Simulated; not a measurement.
**LuSe, relaxed from a PbO-type start to space group Pm-3m (read at 0.02 Å)**

Method: PBE, scalar-relativistic; no spin polarisation; PAW, 420 eV, Γ-centred 8×8×10 mesh, 0.05 eV Gaussian smearing; PAW files: the program's generated set soft_2.

Space group Pm-3m (No. 221). a = 3.489 Å, b = 3.489 Å, c = 3.489 Å, α = 90.00°, β = 90.00°, γ = 90.00°
| atom | site | symmetry | x | y | z |
| --- | --- | --- | --- | --- | --- |
| Lu | 1b | m-3m | 0.5000 | 0.5000 | 0.5000 |
| Se | 1a | m-3m | 0.0000 | 0.0000 | 0.0000 |

The start was a prototype's sites filled with these elements. The Crystallography Open Database lists the compound in space group Fm-3m (rock salt), so this is a trial structure.

The cell above was scaled in volume, and shape and atoms were relaxed at each volume within its symmetry. Energies are counted from the cell above.

The cell is relaxed to zero pressure at this level.

| V (Å³/atom) | ΔE (meV/atom) | P from the stress (GPa) |
| --- | --- | --- |
| 20.064 | 17.88 | 5.18 |
| 20.383 | 9.19 | 3.61 |
| 20.807 | 2.20 | 1.71 |
| 21.232 | 0.00 | 0.00 |
| 21.657 | 2.10 | -1.54 |
| 22.081 | 8.03 | -2.89 |
| 22.718 | 23.30 | -4.72 |
| 23.355 | 45.27 | -6.26 |

Q: Do the energies and the pressures agree? Compare −ΔE/ΔV between neighbouring points (1 meV/Å³ = 0.1602 GPa) with the mean of their pressures.

A: 
| interval (Å³/atom) | −ΔE/ΔV (GPa) | mean P (GPa) |
| --- | --- | --- |
| 20.06 to 20.38 | 4.4 | 4.4 |
| 20.38 to 20.81 | 2.6 | 2.7 |
| 20.81 to 21.23 | 0.8 | 0.9 |
| 21.23 to 21.66 | -0.8 | -0.8 |
| 21.66 to 22.08 | -2.2 | -2.2 |
| 22.08 to 22.72 | -3.8 | -3.8 |
| 22.72 to 23.36 | -5.5 | -5.5 |
They differ by 0.04 GPa at most.

Q: What do the two routes give for V0, B0 and B0′?

A: A third-order Birch–Murnaghan fit of the energies: V0 = 21.23 Å³/atom, B0 = 81 GPa, B0′ = 4.3. A polynomial of P in ln V, with B = −dP/d ln V at P = 0: V0 = 21.23 Å³/atom, B0 = 81 GPa, B0′ = 4.4.

B0·V0 = 80.8 GPa × 21.23 Å³ = 10.71 eV/atom sets the scale: near the minimum ΔE ≈ ½ B0 V0 x², with x = V/V0 − 1, and a pressure of 0.8 GPa squeezes the volume by about 1 %. At the ends of the curve: x = −5.5 % predicts 16.2 meV/atom and the run gives 17.9; x = +10.0 % predicts 53.6 meV/atom and the run gives 45.3. The lopsidedness is anharmonic: atoms resist being pushed together more than being pulled apart.

No spin–orbit coupling, a notable omission for heavy elements. The run is a metal.

Wall times with 4 atoms in the input, where recorded: PBE fixed-volume relaxation (7 runs), 30 to 39 s each; PBE single point, 65 s. They ran on 2 threads of Arm Neoverse V1. Launch command: `dft run input.yaml --threads 2 --pin off --max-ram 2662MiB --backend cpu --events-out ev --progress --plain --runs-dir out`. This isn't a like-for-like benchmark. The hosts were shared with other jobs. The program was a development build.
